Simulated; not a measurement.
The cell is built from the wurtzite type as a first guess.

CdO: DFT, PBE, PAW with the program's default frozen-core files, scalar-relativistic.

The relaxation starts from this cell:

```
CELL_PARAMETERS angstrom
3.42809 0.00000 0.00000
-1.71404 2.96881 0.00000
0.00000 0.00000 5.58779
ATOMIC_POSITIONS crystal
Cd 0.33333 0.66667 0.00000
Cd 0.66667 0.33333 0.50000
O 0.33333 0.66667 0.37600
O 0.66667 0.33333 0.87600
```

Output:

```
Engine: dft
Pseudopotentials: kind: paw
Pseudopotential: Cd, paw, valence charge 20, recommended cutoff 420 eV (normal)
Pseudopotential: O, paw, valence charge 6, recommended cutoff 420 eV (normal)
Functional definition: PBE
  parameter kappa = 0.804
  parameter beta = 0.06672455060314922
  exchange = pbe_x(kappa = kappa, mu = beta*pi^2/3)
  correlation = pbe_c(beta = beta)
Crystal: 4 atoms, lattice volume = 56.869 Å³
Basis set: ecut = 420 eV, 1099 PW (Γ), exchange–correlation on 48×48×80 points (8 copies of the dense FFT grid, shifted against one another)
Bands: 32, of which v1, the nominal top of the filled ones, is band 26 counted from 1 (25 counted from 0)
Symmetry: 12 space group operations
Space group: P63mc (ITA 186), of the structure as read, at distance tolerance 3.8e-5 Å
k-points: 76 of 1008 (time reversal used)
Non-local potential: Cd, projectors of the file, l = 0: 3, l = 1: 2, l = 2: 2, l = 3: 1
Non-local potential: O, projectors of the file, l = 0: 2, l = 1: 2, l = 2: 1
PAW form: soft (Blöchl's): semilocal exchange-correlation on the pseudo side does not see the compensation charge
PAW one-centre angular grid: Cd, 590 points (default); XC on 64 Gauss nodes
PAW one-centre angular grid: O, 110 points (default); XC on 64 Gauss nodes
Initial density: superposition of atomic densities (neutral atoms: chi_scale 0, normalization atom), corrected by the library's trained network
Initial wavefunctions: pseudopotential atomic-orbital guess
Functional: x = pbe(κ = 0.804, μ = 0.2195149727645171), c = pbe(β = 0.06672455060314922)
SCF iter   1: F=—  HF=-17642.171568 eV  |F-HF|=—  |Δ(HF+E_count)|=         —  Δρ=3.11e-3  dr2=3.96e-3  ethr=1.77e-3  ⟨swp⟩=5.8  Hψ=9124  notcnv=0
preconditioner: auto → Resta (q_TF=auto, 2.688 Å⁻¹)  ε∞=5.3  [insulator: Δε(μ)=0.440 eV  Ē_g=14.238 eV  σ=0.030 eV  W_gap=0.81  n_scr=22 (ndim 8)  ℏωp=29.5 eV  f_vac=0.086  D(μ)=0.06/eV (n_scr^D=0)  ε∞_Penn≈5.3]
SCF iter   2: F=—  HF=-17642.173098 eV  |F-HF|=—  |Δ(HF+E_count)|=   1.53e-3  Δρ=8.30e-4  dr2=2.43e-4  ethr=7.61e-6  ⟨swp⟩=2.0  Hψ=4697  notcnv=0  defer=109
SCF iter   3: F=—  HF=-17642.173115 eV  |F-HF|=—  |Δ(HF+E_count)|=   1.68e-5  Δρ=3.35e-4  dr2=3.06e-5  ethr=4.68e-7  ⟨swp⟩=2.0  Hψ=3632  notcnv=0  defer=109
SCF iter   4: F=—  HF=-17642.173071 eV  |F-HF|=—  |Δ(HF+E_count)|=   4.38e-5  Δρ=7.28e-5  dr2=2.57e-6  ethr=5.88e-8  ⟨swp⟩=2.0  Hψ=3661  notcnv=0  defer=109
SCF iter   5: F=—  HF=-17642.173072 eV  |F-HF|=—  |Δ(HF+E_count)|=   8.52e-7  Δρ=1.96e-5  dr2=2.01e-7  ethr=4.93e-9  ⟨swp⟩=2.0  Hψ=3516  notcnv=0  defer=109
SCF iter   6: F=-17642.173072 eV  HF=-17642.173072 eV  |F-HF|=2.08e-8  |Δ(HF+E_count)|=   1.77e-7  Δρ=1.08e-5  dr2=4.66e-8  ethr=1.92e-10  ⟨swp⟩=4.0  Hψ=7891  notcnv=0
SCF 1 converged in 6 iterations: F = -17642.173072 eV  dr2 = 4.66e-8
  greatest PAW one-centre occupation: 1.000 electrons in one spin orbital (limit 2), on the Cd atom at site 1 (counted from 0), in its partial waves of l = 0
relax step   1: F+E_penalty+E_count = -17642.17307201 eV  Δ(F+E_penalty+E_count) = +0.000e0 eV  max|allowed force component| = 4.758e-3 eV/Å  Δτ_max = 0.0000 Å  P = +24.144 GPa  Ω = 56.869 Å³  (6 SCF iters, dr2 threshold 1.00e-7 eV, accepted)
Crystal: 4 atoms, lattice volume = 65.268 Å³
Basis set: ecut = 420 eV, 1267 PW (Γ), exchange–correlation on 48×48×80 points (8 copies of the dense FFT grid, shifted against one another)
Initial density: handed on by an earlier stage of this run
Initial wavefunctions: those handed on with the density
iter 1 solved again at ethr=1.38e-4 eV; its pass at ethr=3.10e-3 eV (dr2=7.20e-2 eV) is discarded
SCF iter   1: F=—  HF=-17642.809891 eV  |F-HF|=—  |Δ(HF+E_count)|=         —  Δρ=1.13e-2  dr2=7.20e-2  ethr=1.38e-4  ⟨swp⟩=1.8  Hψ=12871  notcnv=0
preconditioner: auto → Resta (q_TF=auto, 2.627 Å⁻¹)  ε∞=5.3  [insulator: Δε(μ)=0.437 eV  Ē_g=13.299 eV  σ=0.030 eV  W_gap=0.85  n_scr=22 (ndim 8)  ℏωp=27.6 eV  f_vac=0.155  D(μ)=0.06/eV (n_scr^D=0)  ε∞_Penn≈5.3]
SCF iter   2: F=—  HF=-17642.794658 eV  |F-HF|=—  |Δ(HF+E_count)|=   1.52e-2  Δρ=3.85e-3  dr2=1.03e-2  ethr=1.38e-4  ⟨swp⟩=2.0  Hψ=4257  notcnv=0
SCF iter   3: F=—  HF=-17642.794283 eV  |F-HF|=—  |Δ(HF+E_count)|=   3.75e-4  Δρ=2.44e-3  dr2=4.05e-3  ethr=1.98e-5  ⟨swp⟩=2.1  Hψ=2917  notcnv=0
SCF iter   4: F=—  HF=-17642.795250 eV  |F-HF|=—  |Δ(HF+E_count)|=   9.67e-4  Δρ=6.02e-4  dr2=2.94e-4  ethr=7.80e-6  ⟨swp⟩=3.0  Hψ=4256  notcnv=0
SCF iter   5: F=—  HF=-17642.795453 eV  |F-HF|=—  |Δ(HF+E_count)|=   2.03e-4  Δρ=2.48e-4  dr2=4.12e-5  ethr=5.65e-7  ⟨swp⟩=2.0  Hψ=3594  notcnv=0
SCF iter   6: F=—  HF=-17642.795539 eV  |F-HF|=—  |Δ(HF+E_count)|=   8.59e-5  Δρ=4.87e-5  dr2=1.44e-6  ethr=7.91e-8  ⟨swp⟩=2.0  Hψ=3735  notcnv=0
SCF iter   7: F=-17642.795543 eV  HF=-17642.795543 eV  |F-HF|=1.18e-7  |Δ(HF+E_count)|=   3.66e-6  Δρ=1.10e-5  dr2=8.52e-8  ethr=7.69e-10  ⟨swp⟩=4.0  Hψ=7949  notcnv=0
SCF 2 converged in 7 iterations: F = -17642.795543 eV  dr2 = 8.52e-8
relax step   2: F+E_penalty+E_count = -17642.79554312 eV  Δ(F+E_penalty+E_count) = -6.225e-1 eV  max|allowed force component| = 4.252e-2 eV/Å  Δτ_max = 0.0037 Å  P = +2.707 GPa  Ω = 65.268 Å³  energy of the carried Pulay correction = -2.256e-2 eV  (7 SCF iters, dr2 threshold 4.00e-7 eV, accepted)
Crystal: 4 atoms, lattice volume = 66.511 Å³
Basis set: ecut = 420 eV, 1291 PW (Γ), exchange–correlation on 48×48×80 points (8 copies of the dense FFT grid, shifted against one another)
iter 1 solved again at ethr=2.78e-6 eV; its pass at ethr=3.10e-3 eV (dr2=1.45e-3 eV) is discarded
SCF iter   1: F=—  HF=-17642.806926 eV  |F-HF|=—  |Δ(HF+E_count)|=         —  Δρ=1.74e-3  dr2=1.39e-3  ethr=2.78e-6  ⟨swp⟩=2.0  Hψ=11243  notcnv=0
preconditioner: auto → Resta (q_TF=auto, 2.619 Å⁻¹)  ε∞=5.3  [insulator: Δε(μ)=0.482 eV  Ē_g=13.237 eV  σ=0.030 eV  W_gap=0.86  n_scr=22 (ndim 8)  ℏωp=27.3 eV  f_vac=0.136  D(μ)=0.06/eV (n_scr^D=0)  ε∞_Penn≈5.3]
SCF iter   2: F=—  HF=-17642.806628 eV  |F-HF|=—  |Δ(HF+E_count)|=   2.98e-4  Δρ=7.93e-4  dr2=2.88e-4  ethr=2.67e-6  ⟨swp⟩=3.0  Hψ=3801  notcnv=0
SCF iter   3: F=—  HF=-17642.806622 eV  |F-HF|=—  |Δ(HF+E_count)|=   6.03e-6  Δρ=3.95e-4  dr2=8.56e-5  ethr=5.54e-7  ⟨swp⟩=2.9  Hψ=3744  notcnv=0
SCF iter   4: F=—  HF=-17642.806627 eV  |F-HF|=—  |Δ(HF+E_count)|=   4.44e-6  Δρ=1.07e-4  dr2=9.15e-6  ethr=1.65e-7  ⟨swp⟩=2.0  Hψ=3366  notcnv=0
SCF iter   5: F=—  HF=-17642.806633 eV  |F-HF|=—  |Δ(HF+E_count)|=   6.67e-6  Δρ=4.43e-5  dr2=1.42e-6  ethr=1.76e-8  ⟨swp⟩=2.0  Hψ=3552  notcnv=0
SCF iter   6: F=-17642.806635 eV  HF=-17642.806635 eV  |F-HF|=1.83e-7  |Δ(HF+E_count)|=   1.50e-6  Δρ=1.22e-5  dr2=8.97e-8  ethr=7.69e-10  ⟨swp⟩=4.0  Hψ=7907  notcnv=0
SCF 3 converged in 6 iterations: F = -17642.806635 eV  dr2 = 8.97e-8
relax step   3: F+E_penalty+E_count = -17642.80663491 eV  Δ(F+E_penalty+E_count) = -1.109e-2 eV  max|allowed force component| = 4.779e-2 eV/Å  Δτ_max = 0.0063 Å  P = +0.509 GPa  Ω = 66.511 Å³  energy of the carried Pulay correction = -2.565e-2 eV  (6 SCF iters, dr2 threshold 4.00e-7 eV, accepted)
[...]
SCF iter   2: F=—  HF=-17642.807580 eV  |F-HF|=—  |Δ(HF+E_count)|=   1.06e-4  Δρ=5.78e-4  dr2=9.52e-5  ethr=7.48e-7  ⟨swp⟩=2.1  Hψ=3709  notcnv=0
SCF iter   3: F=—  HF=-17642.807605 eV  |F-HF|=—  |Δ(HF+E_count)|=   2.55e-5  Δρ=8.15e-5  dr2=2.82e-6  ethr=1.83e-7  ⟨swp⟩=2.0  Hψ=3589  notcnv=0
SCF iter   4: F=—  HF=-17642.807594 eV  |F-HF|=—  |Δ(HF+E_count)|=   1.08e-5  Δρ=1.82e-5  dr2=2.37e-7  ethr=5.42e-9  ⟨swp⟩=2.1  Hψ=2931  notcnv=0
SCF iter   5: F=—  HF=-17642.807594 eV  |F-HF|=—  |Δ(HF+E_count)|=   1.62e-7  Δρ=1.82e-5  dr2=1.84e-7  ethr=1.78e-10  ⟨swp⟩=4.0  Hψ=8016  notcnv=0
SCF iter   6: F=-17642.807594 eV  HF=-17642.807594 eV  |F-HF|=1.90e-9  |Δ(HF+E_count)|=   2.25e-8  Δρ=3.70e-6  dr2=8.14e-9  ethr=1.78e-10  ⟨swp⟩=2.0  Hψ=8362  notcnv=0
SCF 5 converged in 6 iterations: F = -17642.807594 eV  dr2 = 8.14e-9
relax step   5: F+E_penalty+E_count = -17642.80759446 eV  Δ(F+E_penalty+E_count) = -5.236e-4 eV  max|allowed force component| = 2.753e-3 eV/Å  Δτ_max = 0.0065 Å  P = -0.001 GPa  Ω = 66.780 Å³  energy of the carried Pulay correction = -2.632e-2 eV  (6 SCF iters, dr2 threshold 9.26e-8 eV, accepted)
Basis set: ecut = 420 eV, 1291 PW (Γ), exchange–correlation on 50×50×80 points (8 copies of the dense FFT grid, shifted against one another)
Initial wavefunctions: pseudopotential atomic-orbital guess (no wavefunctions were taken with the density)
iter 1 solved again at ethr=1.27e-6 eV; its pass at ethr=3.10e-3 eV (dr2=6.62e-4 eV) is discarded
SCF iter   1: F=—  HF=-17642.866757 eV  |F-HF|=—  |Δ(HF+E_count)|=         —  Δρ=1.79e-3  dr2=4.10e-4  ethr=1.27e-6  ⟨swp⟩=2.1  Hψ=13649  notcnv=0
preconditioner: auto → Resta (q_TF=auto, 2.617 Å⁻¹)  ε∞=5.3  [insulator: Δε(μ)=0.494 eV  Ē_g=13.217 eV  σ=0.030 eV  W_gap=0.86  n_scr=22 (ndim 8)  ℏωp=27.3 eV  f_vac=0.134  D(μ)=0.06/eV (n_scr^D=0)  ε∞_Penn≈5.3]
SCF iter   2: F=—  HF=-17642.867221 eV  |F-HF|=—  |Δ(HF+E_count)|=   4.64e-4  Δρ=8.22e-4  dr2=1.24e-4  ethr=7.89e-7  ⟨swp⟩=2.0  Hψ=3801  notcnv=0
SCF iter   3: F=—  HF=-17642.867374 eV  |F-HF|=—  |Δ(HF+E_count)|=   1.53e-4  Δρ=4.16e-4  dr2=1.54e-5  ethr=2.38e-7  ⟨swp⟩=2.0  Hψ=2720  notcnv=0
SCF iter   4: F=—  HF=-17642.867426 eV  |F-HF|=—  |Δ(HF+E_count)|=   5.23e-5  Δρ=1.62e-5  dr2=5.22e-8  ethr=2.96e-8  ⟨swp⟩=2.0  Hψ=3801  notcnv=0
SCF iter   5: F=—  HF=-17642.867440 eV  |F-HF|=—  |Δ(HF+E_count)|=   1.41e-5  Δρ=3.62e-6  dr2=4.95e-9  ethr=1.00e-10  ⟨swp⟩=2.0  Hψ=3801  notcnv=0
SCF iter   6: F=—  HF=-17642.867440 eV  |F-HF|=—  |Δ(HF+E_count)|=   2.98e-9  Δρ=7.16e-7  dr2=2.03e-10  ethr=9.52e-12  ⟨swp⟩=2.0  Hψ=3801  notcnv=0
SCF iter   7: F=—  HF=-17642.867440 eV  |F-HF|=—  |Δ(HF+E_count)|=  2.11e-10  Δρ=2.52e-7  dr2=5.37e-11  ethr=1.00e-12  ⟨swp⟩=4.0  Hψ=7907  notcnv=0
SCF iter   8: F=-17642.867440 eV  HF=-17642.867440 eV  |F-HF|=1.82e-11  |Δ(HF+E_count)|=  4.00e-11  Δρ=1.13e-7  dr2=9.92e-12  ethr=1.00e-12  ⟨swp⟩=4.0  Hψ=7377  notcnv=0
SCF 6 converged in 8 iterations: F = -17642.867440 eV  dr2 = 9.92e-12
relax step   6: F+E_penalty+E_count = -17642.86744045 eV  Δ(F+E_penalty+E_count) = -5.985e-2 eV  max|allowed force component| = 3.271e-3 eV/Å  Δτ_max = 0.0000 Å  P = +1.224 GPa  Ω = 66.780 Å³  stress off target by 1.34e0 GPa  SCF on the basis re-selected at this cell (its energy is not comparable with the rows above)  (8 SCF iters)
basis re-selected at this cell: Δ(F+E_penalty+E_count) = -5.985e-2 eV, ΔP = +1.225 GPa vs the last step (what re-selecting the basis moved, of the pressure what is left beyond the Pulay correction that the steps carried, after the strain that the cell walked since its last selection, with what the two solves' SCF thresholds leave and, on support functions, any second-order correction that the steps lacked; it is no measure of the basis error at this ecutwfc). The dense FFT grid was sized anew with the basis: this SCF ran on 25×25×40 points, the steps before it on 24×24×40, so part of this shift can come from that change (see relax.cell in the input reference). This SCF's stress stands 1.34e0 GPa from its target on what of the cell is left free (relax.cell.stress_tol is 5.00e-2 GPa) and its largest allowed force component is 3.27e-3 eV/Å (relax.f_tol is 5.00e-3 eV/Å): not within both, so this SCF does not close the relaxation
Crystal: 4 atoms, lattice volume = 67.556 Å³
Basis set: ecut = 420 eV, 1303 PW (Γ), exchange–correlation on 50×50×80 points (8 copies of the dense FFT grid, shifted against one another)
iter 1 solved again at ethr=1.22e-6 eV; its pass at ethr=3.10e-3 eV (dr2=6.33e-4 eV) is discarded
SCF iter   1: F=—  HF=-17642.868962 eV  |F-HF|=—  |Δ(HF+E_count)|=         —  Δρ=1.20e-3  dr2=6.27e-4  ethr=1.22e-6  ⟨swp⟩=1.7  Hψ=11444  notcnv=0
preconditioner: auto → Resta (q_TF=auto, 2.612 Å⁻¹)  ε∞=5.3  [insulator: Δε(μ)=0.494 eV  Ē_g=13.143 eV  σ=0.030 eV  W_gap=0.86  n_scr=22 (ndim 8)  ℏωp=27.1 eV  f_vac=0.137  D(μ)=0.06/eV (n_scr^D=0)  ε∞_Penn≈5.3]
SCF iter   2: F=—  HF=-17642.868826 eV  |F-HF|=—  |Δ(HF+E_count)|=   1.36e-4  Δρ=5.74e-4  dr2=1.41e-4  ethr=1.21e-6  ⟨swp⟩=2.9  Hψ=3842  notcnv=0
SCF iter   3: F=—  HF=-17642.868845 eV  |F-HF|=—  |Δ(HF+E_count)|=   1.90e-5  Δρ=2.65e-4  dr2=4.06e-5  ethr=2.70e-7  ⟨swp⟩=2.0  Hψ=3424  notcnv=0
SCF iter   4: F=—  HF=-17642.868845 eV  |F-HF|=—  |Δ(HF+E_count)|=   4.66e-7  Δρ=7.56e-5  dr2=4.36e-6  ethr=7.80e-8  ⟨swp⟩=2.0  Hψ=3549  notcnv=0
SCF iter   5: F=—  HF=-17642.868847 eV  |F-HF|=—  |Δ(HF+E_count)|=   2.95e-6  Δρ=3.09e-5  dr2=6.46e-7  ethr=8.39e-9  ⟨swp⟩=2.0  Hψ=3587  notcnv=0
SCF iter   6: F=-17642.868848 eV  HF=-17642.868848 eV  |F-HF|=9.46e-8  |Δ(HF+E_count)|=   5.49e-7  Δρ=9.19e-6  dr2=4.91e-8  ethr=7.69e-10  ⟨swp⟩=4.0  Hψ=7543  notcnv=0
SCF 7 converged in 6 iterations: F = -17642.868848 eV  dr2 = 4.91e-8
relax step   7: F+E_penalty+E_count = -17642.86884812 eV  Δ(F+E_penalty+E_count) = -1.408e-3 eV  max|allowed force component| = 1.468e-3 eV/Å  Δτ_max = 0.0052 Å  P = +0.074 GPa  Ω = 67.556 Å³  energy of the carried Pulay correction = -2.076e-3 eV  (6 SCF iters, dr2 threshold 4.00e-7 eV, accepted)
Crystal: 4 atoms, lattice volume = 67.607 Å³
iter 1 solved again at ethr=8.17e-9 eV; its pass at ethr=3.10e-3 eV (dr2=4.25e-6 eV) is discarded
SCF iter   1: F=—  HF=-17642.868687 eV  |F-HF|=—  |Δ(HF+E_count)|=         —  Δρ=7.73e-5  dr2=2.83e-6  ethr=8.17e-9  ⟨swp⟩=2.0  Hψ=10902  notcnv=0
preconditioner: auto → Resta (q_TF=auto, 2.612 Å⁻¹)  ε∞=5.3  [insulator: Δε(μ)=0.498 eV  Ē_g=13.144 eV  σ=0.030 eV  W_gap=0.86  n_scr=22 (ndim 8)  ℏωp=27.1 eV  f_vac=0.136  D(μ)=0.06/eV (n_scr^D=0)  ε∞_Penn≈5.3]
SCF iter   2: F=—  HF=-17642.868719 eV  |F-HF|=—  |Δ(HF+E_count)|=   3.21e-5  Δρ=3.58e-5  dr2=6.50e-7  ethr=5.45e-9  ⟨swp⟩=2.0  Hψ=3801  notcnv=0
SCF iter   3: F=—  HF=-17642.868719 eV  |F-HF|=—  |Δ(HF+E_count)|=   3.51e-8  Δρ=1.63e-5  dr2=1.95e-7  ethr=1.25e-9  ⟨swp⟩=2.1  Hψ=3412  notcnv=0
SCF iter   4: F=—  HF=-17642.868719 eV  |F-HF|=—  |Δ(HF+E_count)|=   3.94e-8  Δρ=5.88e-6  dr2=2.81e-8  ethr=3.75e-10  ⟨swp⟩=2.0  Hψ=3398  notcnv=0
SCF iter   5: F=-17642.868719 eV  HF=-17642.868719 eV  |F-HF|=3.22e-9  |Δ(HF+E_count)|=   2.82e-8  Δρ=2.64e-6  dr2=5.47e-9  ethr=2.73e-11  ⟨swp⟩=4.0  Hψ=7442  notcnv=0
SCF 8 converged in 5 iterations: F = -17642.868719 eV  dr2 = 5.47e-9
relax step   8: F+E_penalty+E_count = -17642.86871872 eV  Δ(F+E_penalty+E_count) = +1.294e-4 eV  max|allowed force component| = 1.599e-5 eV/Å  Δτ_max = 0.0003 Å  P = +0.002 GPa  Ω = 67.607 Å³  energy of the carried Pulay correction = -2.218e-3 eV  (5 SCF iters, dr2 threshold 1.42e-8 eV, accepted)
iter 1 solved again at ethr=1.32e-7 eV; its pass at ethr=3.10e-3 eV (dr2=6.85e-5 eV) is discarded
SCF iter   1: F=—  HF=-17642.870803 eV  |F-HF|=—  |Δ(HF+E_count)|=         —  Δρ=1.41e-4  dr2=1.19e-6  ethr=1.32e-7  ⟨swp⟩=3.0  Hψ=14809  notcnv=0
preconditioner: auto → Resta (q_TF=auto, 2.612 Å⁻¹)  ε∞=5.2  [insulator: Δε(μ)=0.498 eV  Ē_g=13.144 eV  σ=0.030 eV  W_gap=0.86  n_scr=22 (ndim 8)  ℏωp=27.1 eV  f_vac=0.136  D(μ)=0.06/eV (n_scr^D=0)  ε∞_Penn≈5.2]
SCF iter   2: F=—  HF=-17642.870976 eV  |F-HF|=—  |Δ(HF+E_count)|=   1.72e-4  Δρ=6.97e-5  dr2=4.18e-7  ethr=2.29e-9  ⟨swp⟩=2.0  Hψ=4257  notcnv=0
SCF iter   3: F=—  HF=-17642.871011 eV  |F-HF|=—  |Δ(HF+E_count)|=   3.49e-5  Δρ=3.09e-5  dr2=5.17e-8  ethr=8.04e-10  ⟨swp⟩=2.0  Hψ=2808  notcnv=0
SCF iter   4: F=—  HF=-17642.871018 eV  |F-HF|=—  |Δ(HF+E_count)|=   7.67e-6  Δρ=1.78e-6  dr2=1.08e-9  ethr=9.94e-11  ⟨swp⟩=2.0  Hψ=3801  notcnv=0
SCF iter   5: F=—  HF=-17642.871018 eV  |F-HF|=—  |Δ(HF+E_count)|=  6.00e-10  Δρ=6.60e-7  dr2=1.72e-10  ethr=2.08e-12  ⟨swp⟩=2.0  Hψ=4172  notcnv=0
SCF iter   6: F=-17642.871018 eV  HF=-17642.871018 eV  |F-HF|=5.46e-11  |Δ(HF+E_count)|=   1.55e-9  Δρ=1.64e-7  dr2=2.55e-11  ethr=1.00e-12  ⟨swp⟩=4.0  Hψ=7907  notcnv=0
SCF 9 converged in 6 iterations: F = -17642.871018 eV  dr2 = 2.55e-11
relax step   9: F+E_penalty+E_count = -17642.87101841 eV  Δ(F+E_penalty+E_count) = -2.300e-3 eV  max|allowed force component| = 1.053e-4 eV/Å  Δτ_max = 0.0000 Å  P = +0.011 GPa  Ω = 67.607 Å³  stress off target by 2.14e-2 GPa  SCF on the basis re-selected at this cell (its energy is not comparable with the rows above)  (6 SCF iters)
basis re-selected at this cell: Δ(F+E_penalty+E_count) = -2.300e-3 eV, ΔP = +0.008 GPa vs the last step (what re-selecting the basis moved, of the pressure what is left beyond the Pulay correction that the steps carried, after the strain that the cell walked since its last selection, with what the two solves' SCF thresholds leave and, on support functions, any second-order correction that the steps lacked; it is no measure of the basis error at this ecutwfc). This SCF's stress stands 2.14e-2 GPa from its target on what of the cell is left free (relax.cell.stress_tol is 5.00e-2 GPa) and its largest allowed force component is 1.05e-4 eV/Å (relax.f_tol is 5.00e-3 eV/Å): within both
SCF converged after 6 iterations
Free energy (F): -17642.871018 eV
Harris-Foulkes:  -17642.871018 eV  (|F-HF|=5.46e-11)
Internal energy: -17642.870763 eV  (E = F + TS)
E sigma→0 (E₀):  -17642.870891 eV
Entropy (-TS):   -0.000256 eV (-0.064 meV/atom)
Fermi energy:    8.363969 eV
--- Per-component energies (eV) ---
  E_band       = -915.137629
  E_kinetic    = 1356.372196
  E_local      = -7427.211789  (includes V_loc(G=0)·N_el)
  E_nonlocal   = 166.664095
  E_hartree    = 3386.676520
  E_xc         = -498.955615
  E_vxc        = -628.720031  (∫ρ·V_xc dr)
  E_paw        = -8484.998341  (= ΣΔE_a)
  E_vpaw       = -1155.600091  (= ΣTr[D̂ρ^β])
  E_aug_tail   = 0.004718  (compensation charges beyond the density's cutoff)
  E_ewald      = -6141.422547
  E_smearing   = -0.000256  (= −TS)
  E_closure    = -0.000000  (closes the sum)
  Σ components = -17642.871018   (vs F -17642.871018, Δ=0.00e0)
--- Forces (eV/Å), atoms counted from 1 ---
  atom   1  Cd     0.00000000     0.00000000     0.00010430
  atom   2  Cd     0.00000000    -0.00000000     0.00010430
  atom   3  O      0.00000000    -0.00000000    -0.00010627
  atom   4  O     -0.00000000     0.00000000    -0.00010627
  max |Σ_I F_I| component: 3.94e-6 eV/Å
--- Stress (GPa, compression-positive) ---
        0.021371      -0.000000      -0.000000
       -0.000000       0.021371       0.000000
       -0.000000       0.000000      -0.011138
  P = ⅓ Tr σ = 0.0105 GPa (0.105 kbar)
--- Relaxed structure (7 steps of the walk, 7 accepted, 2 SCFs on fresh bases) ---
  F+E_penalty+E_count = -17642.87101841 eV   max|allowed force component| = 1.053e-4 eV/Å   (the final SCF, on the basis selected at the relaxed cell)
  cell:  # Å, volume = 67.6068 Å³
    - [3.669070546938862, 3.089673710164887e-11, -9.770035448918203e-18]
    - [-1.8345352734961884, 3.1775083019108705, 4.626336814135787e-18]
    - [-1.592515778170391e-17, -4.868793479958168e-19, 5.798923017186752]
  atoms:
    - { symbol: Cd, position: [0.33333333333333326, 0.6666666666666666, -0.004938610212631517] }
    - { symbol: Cd, position: [0.6666666666666665, 0.3333333333333333, 0.4950613897873685] }
    - { symbol: O, position: [0.33333333333333326, 0.6666666666666666, 0.3809386102126316] }
    - { symbol: O, position: [0.6666666666666665, 0.3333333333333333, 0.8809386102126315] }
```

Timing: the run behind this (4 atoms in its input) needed 78 s on one thread of AMD EPYC 7R43 (Zen 3), with a peak memory of 0.47 GiB. Launch command: `dft run input.yaml --threads 1 --pin off --max-ram 4096MiB --backend cpu --events-out ev --progress --plain --runs-dir out`. The host was shared, and the program was a development build.
